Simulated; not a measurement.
# CrB (Fm-3m): further runs, part 2 of 2

Earlier steps stand in the parts before.

### 4 Band structure, HSEsol, collinear spin, ferromagnetic start

Input file input:

```
crystal:
  lattice:
    - [0.0, 2.07968, 2.07968]
    - [2.07968, 0.0, 2.07968]
    - [2.07968, 2.07968, 0.0]
  atoms:
    - { symbol: Cr, position: [0.5, 0.5, 0.5], spin: 3.0 }
    - { symbol: B, position: [0.0, 0.0, 0.0] }
hamiltonian:
  xc:
    exchange: hjs_pbesol
    correlation: pbesol
    exx: { coeff: 0.25, omega: 0.207 }
  pseudopotentials: { kind: paw }
magnetization:
  spin_polarized: true
kpoints:
  mp_grid: { grid: [6, 6, 6] }
  band_path:
    path:
      - [[0.0, 0.0, 0.0], [0.5, 0.0, 0.5], [0.5, 0.25, 0.75], [0.375, 0.375, 0.75], [0.0, 0.0, 0.0], [0.5, 0.5, 0.5], [0.625, 0.25, 0.625], [0.5, 0.25, 0.75], [0.5, 0.5, 0.5], [0.375, 0.375, 0.75]]
      - [[0.625, 0.25, 0.625], [0.5, 0.0, 0.5]]
    npoints: 4
scf:
  occupations: { method: fermi_dirac, width: 0.05 }
  n_extra_bands: 6
output:
  forces: true
  stress: true
  eigenvalues: true
  fatbands: false
  write_density: true
  write_potential: true
  elf: true
  volumetric_format: npy
```

Potentials or basis: built-in PAW.

Standard output:

```text
Warning: output.stress: scf.convergence.dr2_threshold = 1e-7 eV (the SCF's general default) is looser than the 2e-10 eV advised for a printed stress (1e-10 eV for each atom of the cell: 2). What an SCF threshold leaves in a stress goes as its square root, and in the free energy as the threshold itself, and one threshold admits the most on a small cell: of the crystals measured, under no hybrid functional and no lock of the moments, on runs that ended without the residual-converged pass, on stresses that held no estimate of that error, the worst erred by over 100 MPa in a component at 1e-7 eV an atom and by under 5 at 1e-10. Set scf.convergence.dr2_threshold to 2e-10 eV or tighter. The threshold is an SCF's pass mark: one that does not reach it within its budget of iterations ends unconverged, or closes short of it on a stop that the run arms, and scf.convergence.dr2_threshold's page says what that costs each kind of run
Warning: output.stress: scf.exx.energy_threshold = 1e-6 eV is looser than the 2e-8 eV advised for a stress under a hybrid functional (1e-8 eV for each atom of the cell: 2). Every SCF of the exchange loop can meet its threshold on dr2 while the loop round them stops early: no threshold on dr2 bounds what that leaves in the stress. Set scf.exx.energy_threshold to 2e-8 eV or tighter. The threshold is the loop's pass mark: a loop that does not reach it within its budget of cycles ends unconverged, and scf.exx.energy_threshold's page has the law
scf.n_extra_bands = 6 over 9 filled bands (N_el = 17.0): the run solves 15 bands
GPUs: using 1 of 1 available (devices: 1).
Engine: dft, x86_64-unknown-linux-gnu
Pseudopotentials: kind: paw
Pseudopotential: Cr, paw, valence charge 14, recommended cutoff 420 eV (normal), Cr.paw
Pseudopotential: B, paw, valence charge 3, recommended cutoff 420 eV (normal), B.paw
Functional definition: unnamed
  parameter a_1 = 0.25
  parameter omega_1 = 0.207/angstrom
  exchange = pbe_x(mu = 0.12345679012345678) + (-a_1)*hjs_pbesol_x_sr(omega_1) + a_1*exact_x_sr(omega_1)
  correlation = pbe_c(beta = 0.046)
device memory: the entry about to start is reckoned to put 0.6 GiB on a device that reports 16.4 GiB free
GPU FFT provider: cuFFT
GPU libraries: cuBLAS 13.8.2, cuFFT 12.4.0, cuSOLVER 12.3.4
Crystal: 2 atoms, lattice volume = 17.990 Å³
[... 169 lines left out ...]
  E_local      = -1388.424855  (includes V_loc(G=0)·N_el)
  E_nonlocal   = 92.492309
  E_hartree    = 601.713108
  E_xc         = -138.202752
  E_vxc        = -172.988459  (∫ρ·V_xc dr)
  E_exx        = -59.740738  (= α·E_x^exact, valence–valence)
  E_paw        = -1225.573305  (= ΣΔE_a)
  E_vpaw       = -206.450165  (= ΣTr[D̂ρ^β])
  E_aug_tail   = 0.000394  (compensation charges beyond the density's cutoff)
  E_ewald      = -1785.405456
  E_core_change = -0.074778  (= ΣΔE_core)
  E_smearing   = -0.012712  (= −TS)
  E_closure    = -0.000000  (closes the sum)
  Σ components = -3509.391178   (vs F -3509.391178, Δ=-9.09e-13)
--- Forces (eV/Å), atoms counted from 1 ---
  atom   1  Cr    -0.00000000     0.00000000     0.00000000
  atom   2  B     -0.00000000    -0.00000000     0.00000000
  max |Σ_I F_I| component: 1.79e-29 eV/Å
--- Stress (GPa, compression-positive) ---
       -5.245269       0.000000      -0.000000
       -0.000000      -5.245269      -0.000000
        0.000000      -0.000000      -5.245269
  P = ⅓ Tr σ = -5.2453 GPa (-52.453 kbar)
--- Band table (eV; the first three rows and the last of 32) ---
  k-point 0 ↑: bands = ["-61.2810", "-31.0252", "-31.0252", "-31.0252", "3.0501", "13.8222", "13.8222", "13.8222", "14.7560", "14.7560", "21.6225", "21.6225", "21.6225", "31.8525", "35.6840"]
  k-point 1 ↑: bands = ["-61.2713", "-31.0999", "-31.0355", "-31.0355", "3.8347", "13.0889", "13.5476", "13.5476", "14.5556", "14.5556", "20.8819", "22.9744", "22.9744", "30.8991", "35.7593"]
  k-point 2 ↑: bands = ["-61.2517", "-31.2492", "-31.0565", "-31.0565", "5.9433", "11.2605", "12.3042", "12.3042", "15.5477", "15.5477", "19.5203", "25.2346", "25.2346", "28.6520", "33.1329"]
  k-point 15 ↓: bands = ["-59.3949", "-29.3063", "-29.2112", "-29.1604", "8.0019", "11.6396", "12.6547", "13.8225", "19.1005", "19.9924", "20.0862", "20.6707", "22.4270", "32.0187", "32.4143"]
```

bands.tsv:

```text
# k_distance	band_0_up	band_1_up	band_2_up	band_3_up	band_4_up	band_5_up	band_6_up	band_7_up	band_8_up	band_9_up	band_10_up	band_11_up	band_12_up	band_13_up	band_14_up	band_0_dn	band_1_dn	band_2_dn	band_3_dn	band_4_dn	band_5_dn	band_6_dn	band_7_dn	band_8_dn	band_9_dn	band_10_dn	band_11_dn	band_12_dn	band_13_dn	band_14_dn
[... 60 lines left out ...]
9.563406	-77.507503	-47.583210	-47.429149	-47.422524	-8.962239	-4.665498	-4.454149	-0.837817	0.614435	0.728156	1.481844	2.079350	5.170658	13.510930	14.347156	-75.674056	-45.629105	-45.447597	-45.440054	-8.859706	-4.868433	-2.552287	0.316618	1.233268	2.443704	3.685646	3.752896	6.411547	13.865759	15.495006
9.696926	-77.507483	-47.586301	-47.424382	-47.424382	-9.016480	-4.644576	-4.419306	-0.443310	0.641939	0.641939	1.596898	1.596898	5.192564	13.333428	14.292391	-75.674038	-45.632721	-45.442106	-45.442106	-8.913812	-4.882908	-2.398555	1.185648	1.185648	1.493725	3.710669	3.710669	6.434173	13.684875	15.494926
```

Wall time 2.5 min (1 × NVIDIA H100 80GB HBM3 with 2 threads of AMD EPYC 7R13 (Zen 3), shared host); peak memory 1.7 GiB.

What came out:

```
Free energy            : -3509.3912 eV
Pressure               : -5.2 GPa
Band gap on the k mesh : none (metal or under the smearing width)
Net moment             : 1.16 μB per cell
Absolute moment        : 1.62 μB per cell
Site moments           : Cr +1.24; B -0.18 μB
```

Levels at the corners of the path, in eV from the Fermi level:
Spin up:
| point | band 6 | band 7 | band 8 | band 9 | band 10 | band 11 |
| --- | --- | --- | --- | --- | --- | --- |
| Γ | -2.46 | -2.46 | -2.46 | -1.52 | -1.52 | 5.34 |
| X | -4.64 | -4.42 | -0.44 | 0.64 | 0.64 | 1.60 |
| W | -4.85 | -4.85 | -3.79 | 0.60 | 1.76 | 1.76 |
| K | -5.27 | -4.83 | -2.86 | 0.21 | 0.77 | 1.84 |
| Γ | -2.46 | -2.46 | -2.46 | -1.52 | -1.52 | 5.34 |
| L | -7.23 | -4.49 | -4.49 | -0.10 | -0.10 | 2.56 |
| U | -5.27 | -4.83 | -2.86 | 0.21 | 0.77 | 1.84 |
| W | -4.85 | -4.85 | -3.79 | 0.60 | 1.76 | 1.76 |
| L | -7.23 | -4.49 | -4.49 | -0.10 | -0.10 | 2.56 |
| K | -5.27 | -4.83 | -2.86 | 0.21 | 0.77 | 1.84 |
| U | -5.27 | -4.83 | -2.86 | 0.21 | 0.77 | 1.84 |
| X | -4.64 | -4.42 | -0.44 | 0.64 | 0.64 | 1.60 |
Spin down:
```csv
point,band 4,band 5,band 6,band 7,band 8,band 9,band 10,band 11,band 12,band 13
Γ,-45.33,-13.42,0.39,0.39,0.51,0.51,0.51,4.75,4.75,4.75
X,-45.44,-8.91,-4.88,-2.40,1.19,1.19,1.49,3.71,3.71,6.43
W,-45.44,-7.99,-4.25,-4.25,-3.20,3.57,3.57,3.71,4.88,5.98
K,-45.41,-8.17,-4.62,-4.46,-2.03,2.12,3.31,4.34,5.99,6.04
Γ,-45.33,-13.42,0.39,0.39,0.51,0.51,0.51,4.75,4.75,4.75
L,-45.36,-7.58,-7.50,-3.53,-3.53,3.00,3.00,4.74,10.64,10.64
U,-45.41,-8.17,-4.62,-4.46,-2.03,2.12,3.31,4.34,5.99,6.04
W,-45.44,-7.99,-4.25,-4.25,-3.20,3.57,3.57,3.71,4.88,5.98
L,-45.36,-7.58,-7.50,-3.53,-3.53,3.00,3.00,4.74,10.64,10.64
K,-45.41,-8.17,-4.62,-4.46,-2.03,2.12,3.31,4.34,5.99,6.04
U,-45.41,-8.17,-4.62,-4.46,-2.03,2.12,3.31,4.34,5.99,6.04
X,-45.44,-8.91,-4.88,-2.40,1.19,1.19,1.49,3.71,3.71,6.43
```

Caveat: the k mesh is coarse (spacing up to 0.44 Å⁻¹), so the values aren't converged, least of all with exact exchange; the magnetic or orbital state may not be the lowest; a cell with one magnetic atom can't hold antiferromagnetic order, which such compounds often take; the PAW data sets come from PBE, with cores solved anew for the run's functional, which leaves a small shift of forces and pressure; the thresholds are loose for stress.

### 5 The runs side by side

```tsv
level	gap on the mesh (eV)	pressure (GPa)	moment (μB)
HSE06	none	0.1	1.17
HSE03	none	0.6	1.16
HSEsol	none	-5.2	1.16
```

Alike in all rows: task band structure; potentials or basis built-in PAW; spin collinear, ferromagnetic start; cell as given; k mesh 6 × 6 × 6; cutoff (eV) 420; smearing fermi-dirac 0.05 eV; the mesh is coarse, so values aren't converged.

Caveats: all runs use coarse meshes; the magnetic or orbital state may not be the lowest; a cell with one magnetic atom can't hold antiferromagnetic order, which such compounds often take; the PAW data sets come from PBE, with cores solved anew for the run's functional, which leaves a small shift of forces and pressure; the thresholds are loose for stress.

Total energies depend on the potentials used, so only differences within one code and one set of settings carry meaning.
